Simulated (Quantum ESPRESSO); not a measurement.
**CuO: phonons with PBE+D2**

Crystal: CuO.

```
Cu O
1.0
     2.55255    0.00000    0.00000
     0.00000    2.55255    0.00000
     0.00000    0.00000    2.55255
Cu O
1 1
Direct
  0.00000 0.00000 0.00000
  0.50000 0.50000 0.50000
```

Measurements of this composition are mostly on another form, of space group No. 15.

- Program: Quantum ESPRESSO 7.5
- Task: phonons
- Functional: PBE
- Dispersion: D2
- Potentials or basis: SSSP 1.3 efficiency PBE
- Cutoff: 748 eV
- Density cutoff: 5987 eV
- k mesh: 10 × 10 × 10
- Occupations: cold, width 0.2 eV
- Spin: no spin polarisation
- Mixing beta: 0.5
- Most SCF iterations: 120
- SCF threshold: 4e-10 Ry

```json
{
  "Relaxed volume": "8.83 Å³/atom",
  "Relaxed cell": "a = 2.604 Å, b = 2.604 Å, c = 2.604 Å, α = 90.00°, β = 90.00°, γ = 90.00°",
  "Space group after relaxing (to 0.05 Å)": "Pm-3m (No. 221)",
  "Pressure after relaxing": "0.2 GPa",
  "Band gap on the k mesh": "none (metal or under the smearing width)",
  "Highest phonon frequency at Γ": "162 cm⁻¹"
}
```

Step by step:
```csv
step,energy change (eV),largest force (eV/Å),pressure (GPa),volume (Å³)
1,0.0000,0.0000,12.80,16.63
2,-0.0384,0.0000,-0.83,17.74
3,-0.0386,0.0000,-0.12,17.67
4,-0.0387,0.0000,0.01,17.66
```

Final structure:
```
Cu O
1.0
     2.60395    0.00000    0.00000
     0.00000    2.60395    0.00000
     0.00000    0.00000    2.60395
Cu O
1 1
Direct
  0.00000 0.00000 0.00000
  0.50000 0.50000 0.50000
```

Levels at points of the mesh, in eV from the Fermi level:
```
              k point  band 5  band 6  band 7  band 8  band 9  band 10  band 11  band 12  band 13  band 14
   (0.00, 0.00, 0.00)   -1.94   -1.94   -1.63   -1.63   -1.63     0.86    15.85    15.85    20.06    20.06
  (0.00, 0.00, -0.50)   -3.12   -1.57   -1.15    0.41    0.41     6.57     8.11    17.73    17.92    17.92
 (0.00, -0.50, -0.50)   -2.15   -2.10   -2.10   -1.18   -0.96     5.29    11.56    11.56    17.39    25.03
(-0.50, -0.50, -0.50)   -1.15   -1.15    0.32    0.32    0.32     7.01     7.01     7.01    13.40    22.43
```

Phonon frequencies in cm⁻¹ (negative: imaginary):
```
              q point        frequencies
(0.000, 0.000, 0.000)  4 4 4 162 162 162
```

Optical modes at Γ, degenerate ones joined:
```csv
cm⁻¹,components,symmetry,active in
162,3,T1u,IR
```

Wall time 4.3 min on 1 thread of Arm Neoverse V1, on a shared host, peak memory 0.12 GiB.

Caveat: the mesh is thin for the phonons of a metal; an odd number of electrons without spin polarisation forces a metal; a magnetic or distorted state may lie lower; the run has no spin polarisation; semilocal functionals often make such compounds metallic where correlation or magnetic order opens a gap, which also shifts bond lengths; pairwise dispersion overbinds metals, which lowers pressure and volume. With open d or f shells a metallic result of PBE can be an artefact of self-interaction; +U or a hybrid may open a gap.
